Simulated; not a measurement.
**Notes on VF2**

```
V F
1.0
     4.93925    0.00000    0.00000
     0.00000    4.93925    0.00000
     0.00000    0.00000    3.24683
V F
2 4
Direct
  0.00000 0.00000 0.00000
  0.50000 0.50000 0.50000
  0.30400 0.30400 0.00000
  0.69600 0.69600 0.00000
  0.80400 0.19600 0.50000
  0.19600 0.80400 0.50000
```

Level: PBEsol, with U_eff = 5.15 eV on V d (all-electron-ortho-atomic projectors), collinear spin; 420 eV; 5×5×7 Γ-centred mesh; gaussian occupations (width 0.083 eV); the program, fixed geometry.

Magnetic state (reached from a saved solution, and it need not be the lowest): V1 up, V2 up.

Q: Describe some of the short contacts.

A: V–F at 2.12 Å: least valence density 0.33 e/Å³ and ELF 0.04 there. Both are smooth PAW fields, read partly inside the augmentation spheres.

Q: What does the stress say?

A: The pressure is -2.4 GPa (compression positive), so with the atoms held at these fractions the cell would first shrink. The principal stresses -3.0, -3.0, -1.2 GPa differ, so its shape would change too.

Q: Which atom feels the largest force, and which way?

A: The largest is on F3 (and as large on other atoms): 0.06 eV/Å, components (0.04, 0.04, 0.00). It makes 180° with the line to a nearest neighbour, V1 at 2.12 Å, pointing away from it.

Q: Is there a gap, and of what kind?

A: The gap is 2.70 eV, direct at the points sampled. A semilocal functional usually gives too small a gap.

Q: Give the spin moments.

A: V1 +2.79, V2 +2.79 μB of spin moment in Bader basins; net size 6.00 μB a cell.

Q: Which orbitals make up the band edges?

A: Within 0.7 eV of the edges, the states project mainly on V d (76 %) and F p (24 %) below the gap and on V s (76 %) and F s (17 %) above it.

Q: Give the Bader charges.

A: Bader charges in e: V +1.64, F -0.82. In the mean V gives up most and F takes most.

Origin: a known structure type with other elements, at an estimated volume, so it need not be a known compound.

Timing: the run behind this (6 atoms in its input) needed 62 s of wall time on one thread (processor not recorded). The program was a development build.
